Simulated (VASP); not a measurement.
Here is a VASP 6.6.1 calculation.

The input INCAR:

```
SYSTEM = CrN
PREC = Accurate
ENCUT = 520
EDIFF = 1E-6
ISMEAR = 0
SIGMA = 0.02
LREAL = .FALSE.
LASPH = .TRUE.
NELM = 150
ALGO = Fast
ISIF = 2
LWAVE = .FALSE.
LCHARG = .FALSE.
ISPIN = 2
MAGMOM = 3 0
LORBIT = 11
LMAXMIX = 4
GGA = PS
LOPTICS = .TRUE.
NBANDS = 32
NEDOS = 2000
CSHIFT = 0.05
```

File KPOINTS:

```
regular mesh
0
G
  10 10 10
  0 0 0
```

The input POSCAR:

```
CrN
1.0
    2.6064777300      0.0000000000      0.0000000000
    0.0000000000      2.6064777300      0.0000000000
    0.0000000000      0.0000000000      2.6064777300
Cr N
1 1
Direct
    0.0000000000      0.0000000000      0.0000000000
    0.5000000000      0.5000000000      0.5000000000
```

Potentials or basis: VASP PAW PBE potentials, release 64 (Cr_pv, N).

Command:

```console
$ cat potpaw_PBE.64/Cr_pv/POTCAR potpaw_PBE.64/N/POTCAR > POTCAR
$ mpirun -np 1 vasp_std > vasp.out
```

(1) Predict the site moments.

(2) What does it give for the pressure?

(3) Predict the net moment.

(4) Estimate the band gap on the k mesh.

Results:

(1) Cr +1.24; N -0.18 μB.

(2) -37.5 GPa.

(3) 1.07 μB per cell.

(4) none (metal or under the smearing width).

Caveat: the pressure on the cell as given is tens of GPa; the PAW data sets were made with another functional, which shifts forces and pressure a little; a cell with one magnetic atom can't hold antiferromagnetic order, which such compounds often take.

The VASP run behind this (2 atoms in its input) took 1.7 min of wall time on one MPI rank of AMD EPYC 7571. The host was shared, so the time is rough.
